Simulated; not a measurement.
Level of theory: DFT PBE, scalar-relativistic, plane waves, PAW. Settings: cutoff 420 eV, Γ-centred meshes spaced at most about 0.3 Å⁻¹, and about 0.25 Å⁻¹ or finer for metals (2π included), Gaussian smearing. No spin polarisation.

Temperature and zero-point effects are left out.

Compare these two cells of Ti2SnTe2, each relaxed at this level.

A.

```xyz
5
Lattice="1.9074 1.1012 10.2038 -1.9074 1.1012 10.2038 0.0000 -2.2025 10.2038" Properties=species:S:1:pos:R:3 pbc="T T T"
Ti    0.0000    0.0000   11.9555
Ti    0.0000    0.0000   18.6558
Sn    0.0000    0.0000    0.0000
Te    0.0000    0.0000   23.8279
Te    0.0000    0.0000    6.7835
```

B.

```xyz
5
Lattice="3.8052 0.0000 0.0000 -1.9026 3.2954 0.0000 0.0000 0.0000 10.5904" Properties=species:S:1:pos:R:3 pbc="T T T"
Ti    0.0000    2.1969    1.7604
Ti    1.9026    1.0985    8.8299
Sn    0.0000    0.0000    0.0000
Te    1.9026    1.0985    3.4376
Te    0.0000    2.1969    7.1528
```

Problem. Which would you expect to be lower, and how large is the difference?

Solution. They are level within the accuracy (5 meV/atom apart, with A the lower in these runs). A has space group R-3m (No. 166), 25.7 Å³/atom and no gap on its mesh; B has space group P-3m1 (No. 164), 26.6 Å³/atom and no gap. In A, around Ti lie 3 Te at 2.76 Å and 3 Sn at 2.81 Å; Sn has 6 Ti at 2.81 Å; around Te lie 3 Ti at 2.76 Å. In B, Ti has 3 Te at 2.76 Å and 3 Sn at 2.82 Å; around Sn lie 6 Ti at 2.82 Å; around Te lie 3 Ti at 2.76 Å. Both come from invented guesses. The lowest form computed isn't among them: it has space group P-6m2 (No. 187), 27.6 Å³/atom and lies 17 meV/atom below the best shown.

For metals, differences of a few meV/atom aren't resolved. Weakly bound directions are ill-defined at this level, which has no dispersion term (R-3m, P-3m1), and this can change margins and order among such cells. These runs have no spin–orbit coupling, which can matter for Te. Cells relaxed within their symmetry can be saddle points. Some types were kept out of the candidates beforehand, so the set may lack a known form.
